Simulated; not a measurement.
# A decomposition energy, worked out: Ga5Sb2As3

These are results of an electronic-structure code, DFT PBE, scalar-relativistic, plane waves, PAW, not measurements. Settings: cutoff 420 eV, Γ-centred meshes spaced at most about 0.3 Å⁻¹, and about 0.25 Å⁻¹ or finer for metals (2π included), Gaussian smearing. No spin polarisation.

Formation energies are uncorrected and refer to the elements' standard structures at the same level.

Temperature and zero-point effects are left out. The k mesh leaves some 4 meV/atom of noise in the energy of each metallic cell. Spin–orbit coupling, which can matter for Sb, is left out. The reference form of As is held partly by dispersion forces, which this level lacks.

A trial structure of Ga5Sb2As3 (reached from: Sb and As ordered on zinc blende sites; relaxed: space group I-4m2 (No. 119), a = 4.199 Å, c = 29.655 Å) has a formation energy of -0.253 eV/atom. At its composition the lowest mixture among the elements and 8 reference phases computed alike (others may be missing) consists of these:

| phase | source | ΔE_f (eV/atom) |
| --- | --- | --- |
| GaAs (F-43m) | COD | -0.352 |
| GaSb (F-43m) | COD | -0.166 |

Q: Write the balanced decomposition and find its energy per atom, per formula unit and per mole of formula units.

A: Balancing Ga, Sb and As gives Ga5Sb2As3 → 3 GaAs + 2 GaSb. The left side holds 10 atoms, and the products take 6/10 (GaAs) and 4/10 (GaSb) of them. The mixture therefore lies at 6/10 × (-0.352) + 4/10 × (-0.166) = -0.278 eV/atom. The reaction energy is -0.278 − (-0.253) = -0.025 eV/atom. Times 10 atoms that is -0.250 eV per Ga5Sb2As3, and times 96.485 it is -24 kJ per mole of Ga5Sb2As3. Decomposition is downhill, so the trial structure is unstable against this mixture. A margin this small is within the errors of the functional.
